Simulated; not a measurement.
Level of theory: DFT PBE, scalar-relativistic, plane waves, PAW. Settings: cutoff 420 eV, Γ-centred meshes spaced at most about 0.3 Å⁻¹, and about 0.25 Å⁻¹ or finer for metals (2π included), Gaussian smearing. No spin polarisation in the final relaxations.

All energies are static (0 K, no zero-point motion). All come from trial cells, and lower structures may exist.

Problem. These unrelaxed guesses for MgZnTe₃ are each relaxed within their symmetry. Order them by the energy at which they end, lowest first.
A.

```
CELL_PARAMETERS angstrom
3.61135 2.08501 2.87118
-3.61135 2.08501 2.87118
0.00000 -4.17003 2.87118
ATOMIC_POSITIONS crystal
Mg 0.50000 0.50000 0.50000
Zn 0.00000 0.00000 0.00000
Te 0.07803 0.50000 0.92197
Te 0.92197 0.07803 0.50000
Te 0.50000 0.92197 0.07803
```

B.

```
CELL_PARAMETERS angstrom
5.24392 0.00000 0.00000
0.00000 5.24392 0.00000
0.00000 0.00000 5.24392
ATOMIC_POSITIONS crystal
Mg 0.00000 0.00000 0.00000
Zn 0.50000 0.50000 0.50000
Te 0.00000 0.50000 0.50000
Te 0.50000 0.50000 0.00000
Te 0.50000 0.00000 0.50000
```

C.

```
CELL_PARAMETERS angstrom
4.87489 0.00000 0.00000
0.00000 4.87489 0.00000
0.00000 0.00000 4.87205
ATOMIC_POSITIONS crystal
Mg 0.00000 0.00000 0.99597
Zn 0.50000 0.50000 0.49873
Te 0.50000 0.00000 0.49768
Te 0.00000 0.50000 0.49768
Te 0.50000 0.50000 0.99841
```

D.

```
CELL_PARAMETERS angstrom
5.65415 0.00000 0.00000
0.00000 5.65415 0.00000
0.00000 0.00000 4.44467
ATOMIC_POSITIONS crystal
Mg 0.00000 0.00000 0.00000
Zn 0.50000 0.50000 0.00000
Te 0.50000 0.00000 0.50000
Te 0.00000 0.50000 0.50000
Te 0.50000 0.50000 0.50000
```

Solution. A (ends in R32, 0 meV/atom), C (ends in P4mm, 157 meV/atom), B (ends in Pm-3m, cubic perovskite type, 0.47 eV/atom), D (ends in P4/mmm, 0.51 eV/atom).

Spin–orbit coupling, which can matter for Te, is left out. Cells relaxed within their symmetry can be saddle points. Some candidate types were left out of the draw beforehand, so a known form may be missing.

Timing: 4 of the runs behind this (PBE cell relaxation; inputs of 5 atoms) took 1.8 to 8 min of wall time each, on one thread of Intel Xeon at 2.5 GHz (Skylake/Cascade Lake). Launch command: `dft run input.yaml --threads 1 --pin off --max-ram 2560MiB --backend cpu --events-out ev --progress --plain --runs-dir out`. The hosts were shared, so the times are rough. The program was a development build.
